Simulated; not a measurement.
KH in the rocksalt structure, relaxed with r2SCAN, was run in a PAW code under altered settings. All numbers are computed, without spin polarisation but where a row says otherwise.

```yaml
crystal:
  lattice:
    - [0.00000, 2.82911, 2.82911]
    - [2.82911, 0.00000, 2.82911]
    - [2.82911, 2.82911, 0.00000]
  atoms:
    - { symbol: K, position: [0.00000, 0.00000, 0.00000] }
    - { symbol: H, position: [0.50000, 0.50000, 0.50000] }
```

The base run's other keys:
```yaml
kpoints:
  mp_grid: { grid: [4, 4, 4] }
hamiltonian:
  xc: hse06
scf:
  occupations: { method: fixed }
  n_extra_bands: 4
```

It takes 10 iterations with 893 plane waves at 420 eV and 8 k points, and leaves a mean stress of +0.14 GPa. The gap over this mesh is 4.499 eV.

Outcomes, with energy and stress as changes against the base:
```
                                  setting            outcome  ΔF (meV/atom)  Δ mean stress (GPa)  gap on the mesh (eV)  iterations
PBE hybrid, exx coeff -0.2, omega 0.1 1/Å            refused              –                    –                     –           –
                    hamiltonian.xc: wpbeh          converged              –                  0.0                 4.473           9
PBE hybrid, exx coeff 0.15, omega 0.5 1/Å          converged              –                 +0.1                 3.721           8
    PBE hybrid, exx coeff 1.0, unscreened          converged              –                 -0.6                10.773          17
                   basis.ecutrho_ratio: 1  converged, warned            -67                 +2.2                 4.501          10
 magnetization.initial_magnetization: 2.0            refused              –                    –                     –           –
```
A dash marks a value that wasn't obtained or can't be compared. Stress is positive in compression.

- PBE hybrid, exx coeff -0.2, omega 0.1 1/Å. It is rejected at once. Error: invalid value for `hamiltonian.xc.exx.coeff`: must be finite and in (0, 1]; got -0.2
- hamiltonian.xc: wpbeh. The mean stress moves by 0.0 GPa and the gap on the mesh by -0.026 eV (to 4.473). It's another functional on the same cell, so totals aren't comparable.
- PBE hybrid, exx coeff 0.15, omega 0.5 1/Å. That is 15 % exact exchange, screened with ω = 0.5 1/Å, against HSE06's 25 % screened at 0.208 1/Å. The mean stress moves by +0.1 GPa and the gap on the mesh by -0.778 eV (to 3.721). Totals of different functionals aren't comparable.
- PBE hybrid, exx coeff 1.0, unscreened. That is 100 % exact exchange, at all ranges, against HSE06's 25 % screened at 0.208 1/Å. The mean stress moves by -0.6 GPa and the gap on the mesh by +6.274 eV (to 10.773). Totals of different functionals aren't comparable.
- basis.ecutrho_ratio: 1. The free energy moves by -67 meV an atom, the mean stress by +2.2 GPa and the gap on the mesh by +0.002 eV (to 4.501). A density grid this coarse aliases the density, so the change is an error. Warned: cutoff below recommended.
- magnetization.initial_magnetization: 2.0. It is rejected at once. Error: inconsistent input (scf.occupations.method, magnetization): a σ = 0 step fill (method: fixed, or a smearing width below the step floor) with no hard lock on the total moment puts the same N_el/2 bands in each spin channel, which gives a total moment of zero, but the starting moments sum to +2.0000 μB […]

The program warns that its thresholds are loose for a hybrid's stress.

The meshes of the hybrids are coarse, so their gaps aren't converged to the digits shown.
